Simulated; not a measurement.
Antifluorite Na₂Te (r2SCAN geometry), in the program:

```cif
data_structure
_symmetry_space_group_name_H-M 'Fm-3m'
_symmetry_Int_Tables_number 225
_cell_length_a 7.2782
_cell_length_b 7.2782
_cell_length_c 7.2782
_cell_angle_alpha 90.000
_cell_angle_beta 90.000
_cell_angle_gamma 90.000
_cell_volume 385.54
loop_
_atom_site_label
_atom_site_type_symbol
_atom_site_symmetry_multiplicity
_atom_site_Wyckoff_symbol
_atom_site_fract_x
_atom_site_fract_y
_atom_site_fract_z
_atom_site_occupancy
Te1 Te 4 a 0.00000 0.00000 0.00000 1
Na1 Na 8 c 0.25000 0.75000 0.75000 1
```

G0W0@PBE with 362 empty bands, a screening cutoff of 140 eV and a 4×4×4 mesh (PAW, contour deformation) gives 3.427 eV over the mesh points, from a PBE gap of 2.085 eV; it sums over 379 bands with 339 plane waves in the screening and a wave cutoff of 420 eV. The G0W0 figures hold for the stated bands, cutoff and mesh and aren't extrapolated. Calculated for a static, non-magnetic cell.

**Question.** Estimate the gap with starting point HSE06.

**Answer.** 3.906 eV (+0.479 eV), from a Kohn-Sham gap of 2.886 eV.

**Question.** Estimate the gap with frequency model Godby-Needs pole.

**Answer.** 3.481 eV (+0.054 eV), from a Kohn-Sham gap of 2.085 eV.

**Question.** Estimate the gap with empty bands 666, screening cutoff 210 eV.

**Answer.** 3.460 eV (+0.033 eV), from a Kohn-Sham gap of 2.085 eV.

No spin-orbit coupling is included; it can move band edges with weight on the heavy atoms by tenths of an eV.

Time and hardware: 4 timed runs behind this (inputs of 3 atoms) needed 55 s to 4.1 min of wall time each, on 2 threads of Intel Xeon 6975P-C (Granite Rapids). Launch command: `dft run input.yaml --threads 2 --pin off --max-ram 3686MiB --backend cpu --events-out ev --progress --plain --runs-dir out`. The hosts were shared, and the program was a development build.
